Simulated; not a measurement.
**Two states of FeCo$_{2}$Sb$_{2}$Se$_{2}$**

```
Co Sb Se Fe
1.0
     5.20203    0.06363    0.01976
     0.07641    6.24810   -0.04692
     0.01463   -0.02893    3.83833
Co Sb Se Fe
2 2 2 1
Direct
  0.24573 0.96108 0.01538
  0.71156 0.49364 0.54758
  0.02114 0.37111 0.08218
  0.94087 0.87504 0.42344
  0.39227 0.60318 0.02791
  0.51222 0.09484 0.52207
  0.64329 0.27470 0.99952
```

Method: PBE; PAW, plane waves to 420 eV, 4×3×5 (shifted by 0, 0, 0.5 steps) mesh, fermi-dirac occupations (width 0.0619 eV), atoms fixed. The cell carries a charge of +2 e on a uniform background.

State A: no moments (no spin polarisation). State B: Co2 down, Fe7 down (collinear spin).

Task: Which state is lower, and how do they differ?

Result: State B is lower by 59.6 meV an atom at zero smearing; in free energy at this smearing B lies -55.8 meV an atom from A.

```csv
state,free energy (meV/atom),largest moment in a small sphere (μB),net moment (μB/cell),gap on mesh (eV),pressure (GPa),largest force (eV/Å)
A,55.8,0.00,0.00,metal,n/a,6.75
B,0.0,1.94,3.29,metal,n/a,6.75
```

Origin: a cell with a point defect, so it need not be a known compound. Caveats: the k mesh is coarse if the cell is a metal; atoms or cell far from equilibrium; charged cell with a uniform background.

Of two timed runs behind this (inputs of 7 atoms), the shorter needed 46 s of wall time and the longer 2.5 min, on one thread (processor not recorded). The program was a development build.
